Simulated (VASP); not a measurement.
Set up this calculation in VASP 6.6.1, as the native input.

| Item | Value |
| --- | --- |
| Task | band structure |
| Functional | LDA |
| Potentials or basis | VASP PAW LDA potentials, release 64 (Zn, Se) |
| Cutoff | 520 eV |
| k mesh | 8 × 6 × 8 |
| Occupations | gaussian, width 0.02 eV |
| Spin | no spin polarisation |
| Further INCAR settings | ALGO = Normal; EDIFF = 1e-07 |

Crystal: ZnSe.

```xyz
4
Lattice="4.0358 0.0000 0.0000 0.0000 5.7075 0.0000 0.0000 0.0000 3.8767" Properties=species:S:1:pos:R:3 pbc="T T T"
Zn    0.0000    5.6889    0.0000
Zn    2.0179    2.8351    1.9383
Se    0.0000    1.4455    1.9383
Se    2.0179    4.2993    0.0000
```

The cell was built by a generator and isn't the measured one.

These files were run (other wordings do the same):

POSCAR

```
ZnSe                                    
1.0
    4.0358357053      0.0000000000      0.0000000000
    0.0000000000      5.7075335900      0.0000000000
    0.0000000000      0.0000000000      3.8766733084
  Zn              Se            
     2     2
Direct
     0.0000000000000000    0.9967357217908237    0.0000000000000000
     0.5000000000000000    0.4967357217908237    0.5000000000000000
     0.0000000000000000    0.2532642782091763    0.5000000000000000
     0.5000000000000000    0.7532642782091763    0.0000000000000000
```

INCAR.step1

```
PREC = Accurate ; ENCUT = 520
EDIFF = 1E-7 ; ISMEAR = 0
SIGMA = 0.02 ; LREAL = False
LASPH = True ; NELM = 100
ALGO = Normal ; ISIF = 2
LWAVE = False ; LCHARG = True
GGA = CA
```

KPOINTS.step1

```
regular mesh
0
Gamma
  8 6 8
```

INCAR.step2

```
PREC = Accurate ; ENCUT = 520
EDIFF = 1E-7 ; ISMEAR = 0
SIGMA = 0.05 ; LREAL = False
LASPH = True ; NELM = 100
ALGO = Normal ; ISIF = 2
LWAVE = False ; LCHARG = False
GGA = CA ; ICHARG = 11
```

KPOINTS.step2

```
path GXSYGZURTZ,YT,UX,SR
15
line-mode
reciprocal
 0.0000000000  0.0000000000  0.0000000000  G
 0.0000000000  0.0000000000  0.5000000000  X

 0.0000000000  0.0000000000  0.5000000000  X
 0.5000000000  0.0000000000  0.5000000000  S

 0.5000000000  0.0000000000  0.5000000000  S
 0.5000000000  0.0000000000  0.0000000000  Y

 0.5000000000  0.0000000000  0.0000000000  Y
 0.0000000000  0.0000000000  0.0000000000  G

 0.0000000000  0.0000000000  0.0000000000  G
 0.0000000000  0.5000000000  0.0000000000  Z

 0.0000000000  0.5000000000  0.0000000000  Z
 0.0000000000  0.5000000000  0.5000000000  U

 0.0000000000  0.5000000000  0.5000000000  U
 0.5000000000  0.5000000000  0.5000000000  R

 0.5000000000  0.5000000000  0.5000000000  R
 0.5000000000  0.5000000000  0.0000000000  T

 0.5000000000  0.5000000000  0.0000000000  T
 0.0000000000  0.5000000000  0.0000000000  Z

 0.5000000000  0.0000000000  0.0000000000  Y
 0.5000000000  0.5000000000  0.0000000000  T

 0.0000000000  0.5000000000  0.5000000000  U
 0.0000000000  0.0000000000  0.5000000000  X

 0.5000000000  0.0000000000  0.5000000000  S
 0.5000000000  0.5000000000  0.5000000000  R
```

Potentials or basis: VASP PAW LDA potentials, release 64 (Zn, Se).

Command:

```bash
$ cat potpaw_LDA.64/Zn/POTCAR potpaw_LDA.64/Se/POTCAR > POTCAR
$ cp INCAR.step1 INCAR
$ cp KPOINTS.step1 KPOINTS
$ mpirun -np 1 vasp_std > vasp.out
$ cp INCAR.step2 INCAR
$ cp KPOINTS.step2 KPOINTS
$ mpirun -np 1 vasp_std > vasp.out
```

Results of the run:

```json
{
  "Band gap on the k mesh": "0.97 eV",
  "Band gap along the path": "0.97 eV"
}
```

Caveat: the log is that of the step along the path at fixed density, whose energy, stress, charges and moments have no meaning.

Run time: 4.3 min on 1 thread of Intel(R) Xeon(R) Platinum 8259CL CPU @ 2.50GHz (Skylake/Cascade Lake) (shared host), peak memory 0.4 GiB.
